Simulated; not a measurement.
The elements of this relaxed trial crystal are hidden behind letters.

```
lattice vectors (Å)
   6.6381    0.0000    0.0000
   0.0000    6.6381    0.0000
   0.0000    0.0000    6.4166
fractional positions
X 0.0000 0.0000 0.0000
X 0.5000 0.5000 0.5000
X 0.5000 0.0000 0.7500
X 0.0000 0.5000 0.2500
Z 0.3033 0.2065 0.0124
Z 0.1967 0.7065 0.5124
Z 0.7065 0.8033 0.4876
Z 0.2065 0.6967 0.9876
Z 0.6967 0.7935 0.0124
Z 0.8033 0.2935 0.5124
Z 0.2935 0.1967 0.4876
Z 0.7935 0.3033 0.9876
```

All numbers below come from DFT PBE, scalar-relativistic, plane waves, PAW. Settings of the last relaxation (12-atom cell): 420 eV, 6×6×6 k points, Gaussian smearing of 0.10 eV, no spin polarisation.

| Quantity | Value |
| --- | --- |
| Space group | P-4n2 (No. 118) |
| Conventional cell | a = 6.638 Å, c = 6.417 Å |
| Volume per atom | 23.56 Å³ |
| Density | 5.70 g/cm³ |
| Energy over the elements | −0.72 eV/atom |
| Gap on the 6×6×6 mesh of the 12-atom cell | 0 eV (the bands overlap slightly) |

Energies are uncorrected and count from the elements' standard states at the same level.

Q: X is a d-block element of period 6 and Z is a p-block element of period 3. Which elements are they?

A: X = Hf, Z = S, so the formula is HfS2. Density times volume gives a mean mass of 5.70 × 23.56/1.6605 = 80.9 u per atom, and this set has 80.9 u. Hf on a site of symmetry -4 has 4 S at 2.44 Å; around Hf on a site of symmetry 222 lie 4 S at 2.53 Å and 4 S at 3.19 Å; S is surrounded by 2 Hf at 2.44–2.53 Å. Other sets within the hints have nearly the same mass, so mass alone doesn't settle it; this one was computed.

Spin–orbit coupling, which can matter for Hf, is left out. The zero gap may come from the functional, which often closes small gaps. Symmetry constrained the relaxation, so the result can be a saddle point.

Wall time of the runs with 12 atoms in the input, where recorded: PBE single point, 62 s; PBE cell relaxation (3 runs), 6.4 to 22 min each. They ran on one thread of Intel Xeon at 2.5 GHz (Skylake/Cascade Lake). Launch command: `dft run input.yaml --threads 1 --pin off --max-ram 2560MiB --backend cpu --events-out ev --progress --plain --runs-dir out`. Each time covers all that its run computed. The hosts were shared, so the times are rough. The program was a development build.
